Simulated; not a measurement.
Two free-standing sheets computed with an electronic-structure code: Y₂CF₂ (MXene monolayer, relaxed with r2SCAN, a = 3.565 Å); ZrS₂ (2H monolayer, relaxed with r2SCAN, a = 3.578 Å). These are one-electron levels of isolated sheets against the vacuum level; interface dipoles and quasiparticle corrections are left out. No spin polarisation and no zero-point or thermal terms; whether a cell exists isn't addressed.

```csv
level,Y2CF2 valence top (eV),Y2CF2 conduction bottom (eV),ZrS2 valence top (eV),ZrS2 conduction bottom (eV)
PBE,-4.15,-3.01,-6.84,-5.87
r2SCAN,-4.18,-2.76,-7.16,-5.89
HSE06,-4.49,-2.57,-7.55,-5.75
PBE0,-4.84,-2.22,-7.93,-5.41
```

Problem. Work out the band offsets of the pair with HSE06.

Solution. Valence offset: -4.49 − (-7.55) = 3.06 eV, with Y₂CF₂ on top. Conduction offset: |-2.57 − (-5.75)| = 3.18 eV, with ZrS₂ lower.

Problem. Which type of alignment is that, and where do carriers collect?

Solution. Type III: the conduction bottom of ZrS₂ lies 1.26 eV below the valence top of Y₂CF₂, so charge would flow and shift the levels. All levels in the table give this type.

Problem. What is the lattice mismatch?

Solution. (3.578 − 3.565)/3.565 = +0.4 %, small enough for a commensurate stack with little strain.

Problem. Do the edges of Y₂CF₂ straddle the water redox levels at pH 0, −4.44 and −5.67 eV?

Solution. The conduction bottom, -2.57 eV, lies 1.87 eV above H⁺/H₂, and the valence top, -4.49 eV, 1.18 eV above O₂/H₂O: no.

Where an edge lies off the special points, it is a point of the mesh or the k point where a search put PBE's edge or least direct gap, reused for the other functionals, whose own edges may lie a little apart; PBE's own value is read along its path and can be a few hundredths of an eV high.

The meshes of the hybrids are coarse, so their gaps aren't converged to the digits shown.

For some runs the program warns that the potential is rough where the density is thin, which bears on empty states near the vacuum.

Time and hardware: 12 timed runs behind this (inputs of 3 to 5 atoms) took 5.3 s to 2 min of wall time each (median 23 s), on 2 to 4 threads of AMD EPYC 7R13 (Zen 3) or Arm Neoverse V2, plus one NVIDIA H100 GPU for 4 of the runs. Of these: PBE band structure (2 runs), 5.3 to 6.2 s each on 2 to 4 threads; HSE06 single point (2 runs), 36 s to 2 min each on 2 to 4 threads, plus one NVIDIA H100 GPU for one of the runs. The times give a sense of scale, and aren't a controlled comparison. The hosts were shared, so the times are rough. The program was a development build.
